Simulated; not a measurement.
The calculation used DFT PBE, scalar-relativistic, plane waves, PAW. Cutoff 420 eV, Γ-centred meshes of about 0.25 Å⁻¹ or finer for metals and 0.3 Å⁻¹ for insulators (2π included), Gaussian smearing. Collinear spin where magnetic atoms keep a moment.

These are static total energies at zero pressure.

Two forms of Ga5Mo were relaxed alike.

A. (no moments)

```yaml
crystal:
  lattice:
    - [2.94415, 0.00000, 0.00000]
    - [-1.47207, 2.54971, 0.00000]
    - [0.00000, 0.00000, 14.16504]
  atoms:
    - { symbol: Ga, position: [0.66667, 0.33333, 0.81712] }
    - { symbol: Ga, position: [0.00000, 0.00000, 0.00000] }
    - { symbol: Ga, position: [0.66667, 0.33333, 0.18288] }
    - { symbol: Ga, position: [0.00000, 0.00000, 0.34958] }
    - { symbol: Ga, position: [0.00000, 0.00000, 0.65041] }
    - { symbol: Mo, position: [0.66667, 0.33333, 0.50000] }
```

B. (no moments)

```yaml
crystal:
  lattice:
    - [4.67168, 0.00000, 0.00000]
    - [-2.33584, 4.04579, 0.00000]
    - [0.00000, 0.00000, 5.21427]
  atoms:
    - { symbol: Ga, position: [0.33333, 0.66667, 0.74515] }
    - { symbol: Ga, position: [0.66667, 0.33333, 0.74515] }
    - { symbol: Ga, position: [0.66667, 0.33333, 0.25485] }
    - { symbol: Ga, position: [0.33333, 0.66667, 0.25485] }
    - { symbol: Ga, position: [0.00000, 0.00000, 0.00000] }
    - { symbol: Mo, position: [0.00000, 0.00000, 0.50000] }
```

Question: Which would you expect to be lower, and how large is the difference?

Answer: A is lower, by 30 meV/atom. A has Ga and Mo ordered on hcp sites, space group P-6m2 (No. 187), 17.7 Å³/atom and no gap on its mesh; B has space group P6/mmm (No. 191), 16.4 Å³/atom and no gap. Counting all near atoms (those within 1.25 times the shortest distance at each site; a plus sign parts nearer from farther groups; a slash parts the counts of unlike sites), A has Ga 12, Mo 12 and B has Ga 5+6/2+12, Mo 2+12. The lower one is the more open, so pressure narrows the difference. Even the lower one lies +0.07 eV/atom against the reference forms of the elements (uncorrected), so neither is stable at this level. Both come from trial cells of a structure search, whose lowest cell (P4/mmm, 16.5 Å³/atom) lies 86 meV/atom below the lower of the two.

For metals, differences of a few meV/atom aren't resolved. Trial moments fell under 0.15 μB along the way in P6/mmm; another start might hold them. Cells relaxed within their symmetry can be saddle points. Some candidate types were left out of the draw beforehand, so a known form may be missing.

Wall-clock times with 6 atoms in the input, where recorded: PBE single point, 23 s; PBE cell relaxation (3 runs), 1.7 to 5 min each. They ran on one thread of Intel Xeon Platinum 8259CL (Skylake/Cascade Lake). Launch command: `dft run input.yaml --threads 1 --pin off --max-ram 2560MiB --backend cpu --events-out ev --progress --plain --runs-dir out`. Each time covers all that its run computed. The hosts were shared, and the program was a development build.
